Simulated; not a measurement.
Computed with DFT PBE, scalar-relativistic, plane waves, PAW. Cutoff 420 eV, Γ-centred meshes of about 0.25 Å⁻¹ or finer for metals and 0.3 Å⁻¹ for insulators (2π included), Gaussian smearing. No spin polarisation.

A search for LiGaBr₄ relaxed 28 candidates briefly (structure types from databases with the species swapped and random cells on Wyckoff sites, of up to 6 atoms) and refined the best few, then tested the leader with random kicks.

The zero of energy is the elements' standard structures at the same level; no fitted shifts are applied. The references include crystalline Br.

Question: What did the search find?

Answer: Space group P1 (No. 1), triclinic, a = 5.966 Å, b = 6.919 Å, c = 11.858 Å, α = 82.4°, β = 90.0°, γ = 87.5°. Li on its first site is surrounded by 4 Br at 2.57–2.58 Å; around Li on its second site lie 4 Br at 2.57 Å; Ga on its first site is surrounded by 4 Br at 2.37 Å; around Ga on its second site lie 4 Br at 2.37 Å; Br on its first site is surrounded by 1 Ga at 2.37 Å and 1 Li at 2.57 Å; 7 more sites not described. It came from a cell built on the sites of a database cell of TaTiSe4 (P2/m), after a further fall when its atoms were moved at random. Its energy over the elements is −1.111 eV/atom, and it has a gap of 3.51 eV on the mesh. Its phonons weren't computed. With its atoms moved at random it came back.

```cif
data_structure
_symmetry_space_group_name_H-M 'P1'
_symmetry_Int_Tables_number 1
_cell_length_a 5.9659
_cell_length_b 6.9189
_cell_length_c 11.8582
_cell_angle_alpha 82.354
_cell_angle_beta 89.977
_cell_angle_gamma 87.496
_cell_volume 484.65
loop_
_atom_site_label
_atom_site_type_symbol
_atom_site_symmetry_multiplicity
_atom_site_Wyckoff_symbol
_atom_site_fract_x
_atom_site_fract_y
_atom_site_fract_z
_atom_site_occupancy
Li1 Li 1 a 0.29156 0.00299 0.27251 1
Li2 Li 1 a 0.29124 0.99684 0.72747 1
Ga1 Ga 1 a 0.29234 0.00004 0.99988 1
Ga2 Ga 1 a 0.79138 0.00006 0.50015 1
Br1 Br 1 a 0.00491 0.21089 0.37207 1
Br2 Br 1 a 0.06779 0.19770 0.86082 1
Br3 Br 1 a 0.49681 0.19880 0.10727 1
Br4 Br 1 a 0.55640 0.20797 0.59734 1
Br5 Br 1 a 0.57815 0.79226 0.40270 1
Br6 Br 1 a 0.51670 0.80077 0.89251 1
Br7 Br 1 a 0.08718 0.80312 0.13910 1
Br8 Br 1 a 0.02553 0.78855 0.62818 1
```

It is the lowest that this search found, not a proven ground state; larger cells weren't tried, and a mixture of other phases may lie lower. Weakly bound directions are ill-defined at this level, which has no dispersion term. Kohn–Sham gaps at this level usually fall short of measured ones. The reference form of Br is held partly by dispersion forces, which this level lacks. The runs of the search kept here took about 250 CPU minutes on Arm Neoverse V1, a shared host. Some types were kept out of the candidates beforehand, so the set may lack a known form.
